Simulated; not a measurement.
## fluorite-structured EuF2

Level of theory: PBE+U, U_eff = 7.0 eV (Dudarev form) on Eu f, fully localised double counting, collinear spin, scalar-relativistic, 420 eV, PAW set soft_2, 6×6×6 mesh, Gaussian smearing of 0.05 eV; plane-wave PAW code unnamed.

```yaml
crystal:
  lattice:
    - [0.00000, 2.89800, 2.89800]
    - [2.89800, 0.00000, 2.89800]
    - [5.79600, 5.79600, 0.00000]
  atoms:
    - { symbol: Eu, position: [0.00000, 0.00000, 0.00000] }
    - { symbol: F, position: [0.25000, 0.25000, 0.12500] }
    - { symbol: F, position: [0.75000, 0.75000, 0.37500] }
    - { symbol: Eu, position: [0.00000, 0.00000, 0.50000] }
    - { symbol: F, position: [0.25000, 0.25000, 0.62500] }
    - { symbol: F, position: [0.75000, 0.75000, 0.87500] }
```

The structure type is one reported for this compound, at the reported volume. The cell shown is twice the primitive one, so that more magnetic patterns fit.

Cell and atoms stay fixed. Atoms count from 1 in the text and from 0 in parts of the program's output.

Two runs on this cell converged from different starts. The ends of their outputs, energies left out (λ are the eigenvalues of a shell's occupation matrix):

Run A:

```
Magnetization: 10.0000 μB (36.0000 up, 26.0000 down)
Absolute magnetization: 10.0892 μB (∫|ρ↑−ρ↓|, with the PAW one-centre terms)
Per-site moments (μB) at R_I (Å): [(4.84385, 1.03527), (-0.00513, 1.03527), (-0.00513, 1.03527), (4.84385, 1.03527), (-0.00513, 1.03527), (-0.00513, 1.03527)]
--- Magnetisation constraints (ε_frz = 1.0e-4 eV) ---
  site  kind          target   achieved (μB)  |Δ|max (μB)  g (eV/μB)  λ_eff  esc  ok  flags
  cell  total_moment  +7.0000  +10.0000       3.00e0       +0.00e0    0.000  0    —   released
Fermi energy:    11.474404 eV
--- Forces (eV/Å), atoms counted from 1 ---
  atom   1  Eu     0.00000000     0.00000000     0.00000000
  atom   2  F     -0.00554459    -0.00554459     0.00554459
  atom   3  F      0.00554459     0.00554459    -0.00554459
  atom   4  Eu     0.00000000     0.00000000     0.00000000
  atom   5  F     -0.00554459    -0.00554459     0.00554459
  atom   6  F      0.00554459     0.00554459    -0.00554459
--- Stress (GPa, compression-positive) ---
        3.601046       0.053937      -0.053937
        0.053937       3.601046      -0.053937
       -0.053937      -0.053937       3.601046
  P = ⅓ Tr σ = 3.6010 GPa (36.010 kbar)
--- Löwdin populations: 6 sites ---
  site symbol       q [e]    m [muB]
     0     Eu     16.1522     5.0097
     1      F      7.4035    -0.0060
     2      F      7.4035    -0.0060
     3     Eu     16.1522     5.0097
     4      F      7.4035    -0.0060
     5      F      7.4035    -0.0060
--- Occupation matrices: 2 shells (run DFT+U table (all-electron-ortho-atomic); ε = 5.39e-3) ---
  Eu0 f_4F up     Tr n = 5.9997  λ = 0.006 0.998 0.998 0.999 1.000 1.000 1.000
  Eu0 f_4F dn     Tr n = 1.0152  λ = 0.002 0.002 0.002 0.002 0.002 0.007 0.997
  Eu3 f_4F up     Tr n = 5.9997  λ = 0.006 0.998 0.998 0.999 1.000 1.000 1.000
  Eu3 f_4F dn     Tr n = 1.0152  λ = 0.002 0.002 0.002 0.002 0.002 0.007 0.997
```

Run B:

```
Magnetization: 0.0000 μB (31.0000 up, 31.0000 down)
Absolute magnetization: 14.0833 μB (∫|ρ↑−ρ↓|, with the PAW one-centre terms)
Per-site moments (μB) at R_I (Å): [(6.76723, 1.03527), (-0.00264, 1.03527), (0.00264, 1.03527), (-6.76723, 1.03527), (0.00264, 1.03527), (-0.00264, 1.03527)]
Fermi energy:    10.189484 eV
--- Forces (eV/Å), atoms counted from 1 ---
  atom   1  Eu     0.00000000     0.00000000     0.00000000
  atom   2  F     -0.00016074    -0.00016074     0.00016074
  atom   3  F      0.00016074     0.00016074    -0.00016074
  atom   4  Eu     0.00000000     0.00000000     0.00000000
  atom   5  F     -0.00016074    -0.00016074     0.00016074
  atom   6  F      0.00016074     0.00016074    -0.00016074
--- Stress (GPa, compression-positive) ---
        4.335320      -0.004907       0.004907
       -0.004907       4.335320       0.004907
        0.004907       0.004907       4.335320
  P = ⅓ Tr σ = 4.3353 GPa (43.353 kbar)
--- Löwdin populations: 6 sites ---
  site symbol       q [e]    m [muB]
     0     Eu     16.1451     7.0089
     1      F      7.4069    -0.0038
     2      F      7.4069     0.0038
     3     Eu     16.1451    -7.0089
     4      F      7.4069     0.0038
     5      F      7.4069    -0.0038
--- Occupation matrices: 2 shells (run DFT+U table (all-electron-ortho-atomic); ε = 5.41e-5) ---
  Eu0 f_4F up     Tr n = 6.9931  λ = 0.998 0.998 0.998 0.999 1.000 1.000 1.000
  Eu0 f_4F dn     Tr n = 0.0193  λ = 0.002 0.002 0.002 0.002 0.002 0.002 0.006
  Eu3 f_4F up     Tr n = 0.0193  λ = 0.002 0.002 0.002 0.002 0.002 0.002 0.006
  Eu3 f_4F dn     Tr n = 6.9931  λ = 0.998 0.998 0.998 0.999 1.000 1.000 1.000
```

Question: Which run lies higher in energy, by how much, and why?

Answer: Run A, by 1108.4 meV/atom. Run A has a gap of 0.38 eV and a whole-number cell moment of 10 μB, as a collinear insulator must have; run B has a gap of 3.18 eV. Run A kept 24 symmetry operations, run B 12. On Eu1, N↑ − N↓ is 4.98 in size in run A against 6.97 in run B: with fewer parallel spins, run A lacks part of the exchange energy behind Hund's first rule. They differ in magnetic order (signs of the magnetic ions' moments, up to an overall flip, +− in run B, ++ in run A) and in their orbitals (elements of the occupation matrices differ by up to 0.54). A third run (ferromagnetic start, free, symmetry kept, no search) has the order of run A and the orbitals of run B (matrices equal within 0.01); it lies 0.3 meV/atom higher than run B, and run A lies 1108.1 meV/atom higher than it. So of the 1108.4 meV/atom the spin state and orbitals give 1108.1 and the order of the moments 0.3 (within the error): the difference is almost all the shell's spin state. With J = 0 the Hubbard energy is (U/2) Σ λ(1 − λ), a penalty on fractional natural occupations. The sums Σ λ(1 − λ) over the cell's shells are 0.05 for run B and 0.06 for run A, which at U/2 = 3.50 eV give 0.18 and 0.22 eV per cell. The two differ by 0.04 eV, within U times the program's tolerance on the occupations (0.005), so the Hubbard term itself makes little of the difference of 6.65 eV per cell, though U shapes both states.

In the lower state the fixed cell carries a pressure of 4.3 GPa (the cell is smaller than this level of theory would relax to); relaxing would change energies and could change the order of close states.

Run A started from: total moment held at first, then free, 7.00 μB per cell, moments Eu1 3.50; Eu4 3.50 μB. Run B started from: antiferromagnetic start, free, moments Eu1 7.00; Eu4 -7.00 μB, occupations held for 8 iterations. At this level the cell was started in 18 ways, of which 2 didn't converge. Run B holds the lowest state found for this cell, which doesn't make it the ground state. In the lowest free state the Eu 4f shell holds 7.01 electrons, the count of the divalent ion that the formula's charges ask for. Spin–orbit coupling is left out. U is one value of a scan, not fitted to this compound, so the states needn't resemble the real material's. A gap on the mesh alone may shrink between mesh points.

Timing: 16 timed runs behind this (inputs of 6 atoms) needed 5 s to 2.3 min of wall time each (median 9.5 s), on 4 threads of Arm Neoverse V2. Launch command: `dft run input.yaml --threads 4 --pin off --max-ram 6144MiB --backend cpu --events-out ev --progress --plain --runs-dir out`. The hosts were shared, so the times are rough. The program was a development build.
